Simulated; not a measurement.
Relaxing silver (diamond)

These are results of an electronic-structure code, DFT, PBEsol, plane waves (420 eV) with PAW, scalar-relativistic, not measurements. The PAW files were generated under PBE, with cores re-solved for the functional.

k-point mesh 10×10×10, Fermi-Dirac smearing 0.1 eV, no spin polarisation. Cell and atoms relax.

Starting structure:

```yaml
crystal:
  lattice:
    - [0.0, 2.8449690438, 2.8449690438]
    - [2.8449690438, 0.0, 2.8449690438]
    - [2.8449690438, 2.8449690438, 0.0]
  atoms:
    - { symbol: Ag, position: [0.125, 0.125, 0.125] }
    - { symbol: Ag, position: [0.875, 0.875, 0.875] }
hamiltonian:
  xc: pbesol
  pseudopotentials:
    kind: paw
    paw:
      Ag: "pseudopotentials/Ag.paw"
basis:
  ecutwfc: 420
  fft_grid_basis: typed
kpoints:
  mp_grid: { grid: [10, 10, 10], shift: [0, 0, 0] }
magnetization:
  spin_polarized: false
scf:
  occupations: { method: fermi_dirac, width: 0.1 }
relax:
  max_steps: 60
  f_tol: 0.01
  cell: {}
```

Q: What cell does the relaxation end in?

A: Fd-3m with a = 6.036 Å; 27.49 Å³ per atom against 23.03 at the start (19.4 %).

Q: How much energy does the relaxation gain?

A: 142.0 meV per atom.

Path of the relaxation (the plane waves are chosen anew near the end, which can shift the energy a little):

```csv
step,E − E(final) (meV/atom),V (Å³/atom),P (GPa),max force (eV/Å)
0,142.04,23.027,12.33,0.000
1,5.07,26.561,1.64,0.000
2,1.03,27.201,0.48,0.000
3,0.66,27.492,0.00,0.000
4,0.00,27.492,0.02,0.000
```

Timing: the PBEsol relaxation behind this (2 atoms in its input) took 4.8 s (wall time) on 2 threads (processor not recorded). The program was a development build.
